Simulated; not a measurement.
6 guesses for La3F and where they end

Method: DFT PBE, scalar-relativistic, plane waves, PAW. All cells share a 420 eV cutoff and Γ-centred k meshes spaced at most about 0.3 Å⁻¹ (about 0.25 or finer for metals, 2π included). No spin polarisation in the final relaxations.

Each guess was relaxed in cell and atoms at zero pressure, within the symmetry of its start. Temperature and zero-point effects are left out. Coordination counts La atoms around F (those within 1.25 times the shortest such distance or 1.15 times the sum of covalent radii, 1.27 where that leaves under three; a plus sign parts nearer from farther groups; the shortest distance is added where it exceeds 1.18 times the sum of covalent radii).

```tsv
guess	made from	start group	V start (Å³/atom)	end group	V end (Å³/atom)	coordination at the end	gap on mesh (eV)	E over the lowest end (meV/atom)
1	La3Ho type	I4/mmm	31.7	I4/mmm	30.2	F 4	0	219
2	SnBi3 type	Fm-3m	26.6	Fm-3m (BiF3 (D0_3))	28.1	F 8+6 from 3.3 Å	0	428
3	Ti3Pt type	Pm-3n	28.2	Pm-3n	30.4	F 12 from 3.5 Å	0	286
4	Pm3Ge type	Pm-3m	34.8	Pm-3m	28.5	F 12 from 3.4 Å	0	331
5	AlF3 type	Pm-3m	24.0	Pm-3m (anti-ReO3)	34.4	F 6	0	0
6	Fe3Pt type	P4/mmm	27.4	?	?	?	?	?
```

Guess 6 as it starts:

```cif
data_structure
_symmetry_space_group_name_H-M 'P 1'
_symmetry_Int_Tables_number 1
_cell_length_a 4.8900
_cell_length_b 4.8900
_cell_length_c 4.5917
_cell_angle_alpha 90.000
_cell_angle_beta 90.000
_cell_angle_gamma 90.000
_cell_volume 109.80
loop_
_atom_site_label
_atom_site_type_symbol
_atom_site_fract_x
_atom_site_fract_y
_atom_site_fract_z
_atom_site_occupancy
La1 La 0.00000 0.50000 0.00000 1
La2 La 0.50000 0.00000 0.00000 1
La3 La 0.00000 0.00000 0.50000 1
F1 F 0.50000 0.50000 0.50000 1
```

Problem. Fill in the missing row: what does this guess relax into, and where does it rank?

Solution. It ends in space group P4/mmm (No. 123), with a = 5.744 Å, c = 3.480 Å, 28.7 Å³/atom and no gap. It lies 58 meV/atom over the lowest end, above guess 5 and below guess 1. Counting La atoms around F, this end has F 8+4 from 3.4 Å and the lowest (guess 5) has F 6.

```cif
data_structure
_symmetry_space_group_name_H-M 'P4/mmm'
_symmetry_Int_Tables_number 123
_cell_length_a 5.7444
_cell_length_b 5.7444
_cell_length_c 3.4805
_cell_angle_alpha 90.000
_cell_angle_beta 90.000
_cell_angle_gamma 90.000
_cell_volume 114.85
loop_
_atom_site_label
_atom_site_type_symbol
_atom_site_symmetry_multiplicity
_atom_site_Wyckoff_symbol
_atom_site_fract_x
_atom_site_fract_y
_atom_site_fract_z
_atom_site_occupancy
La1 La 2 f 0.00000 0.50000 0.00000 1
La2 La 1 b 0.00000 0.00000 0.50000 1
F1 F 1 d 0.50000 0.50000 0.50000 1
```

Energies over the elements count from the elements' standard structures at the same level (F₂ as a molecule), with no fitted energy shifts.

Problem. Is the lowest end bound against the elements?

Solution. Yes: its formation energy is −0.70 eV/atom. A negative formation energy is needed for stability but isn't enough: competing phases decide.

A magnetic state wasn't ruled out in cells without spin, among them Pm-3m at 34.4 Å³/atom, I4/mmm, Pm-3n, Pm-3m at 28.5 Å³/atom, Fm-3m. Cells relaxed within their symmetry can be saddle points. A lower structure may well exist outside this small set. Some candidate types were left out of the draw beforehand, so a known form may be missing.

Cost: 6 of the runs behind this (PBE cell relaxation; inputs of 4 to 8 atoms) needed 52 s to 44 min of wall time each (median 1.7 min), on one thread of AMD EPYC (Zen 3). Launch command: `dft run input.yaml --threads 1 --pin off --max-ram 2560MiB --backend cpu --events-out ev --progress --plain --runs-dir out`. The hosts were shared, so the times are rough. The program was a development build.
